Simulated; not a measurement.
**Ba₃W: rattling a relaxed structure**

All numbers below come from DFT PBE, scalar-relativistic, plane waves, PAW. Plane waves to 420 eV, a k mesh through Γ of 10×10×10 on the computed 4-atom cell and Gaussian smearing (0.10 eV); no spin polarisation.

The cell below (4 atoms, Pm-3m (No. 221)) is relaxed within its symmetry. It is a trial structure, and others of Ba₃W can lie lower.

```
CELL_PARAMETERS angstrom
5.27408 0.00000 0.00000
0.00000 5.27408 0.00000
0.00000 0.00000 5.27408
ATOMIC_POSITIONS crystal
Ba 0.00000 0.50000 0.50000
Ba 0.50000 0.00000 0.50000
Ba 0.50000 0.50000 0.00000
W 0.00000 0.00000 0.00000
```

For the test a repeat of it with 8 atoms was strained at random by about 1.5 %, the atoms were moved at random (σ = 0.15 Å), and all was relaxed without symmetry on a coarse k mesh with 0.1 eV smearing.

The k mesh leaves about 4 meV/atom of noise in metals. Spin–orbit coupling is left out.

(1) Does it come back?

Answers

(1) It returns to Pm-3m (No. 221), within 1 meV/atom of the start's energy. No instability shows in this cell, though one random start can't exclude a very soft mode.

Cost: 3 runs of about 4 core-minutes in all, on Arm Neoverse V1 (shared hosts).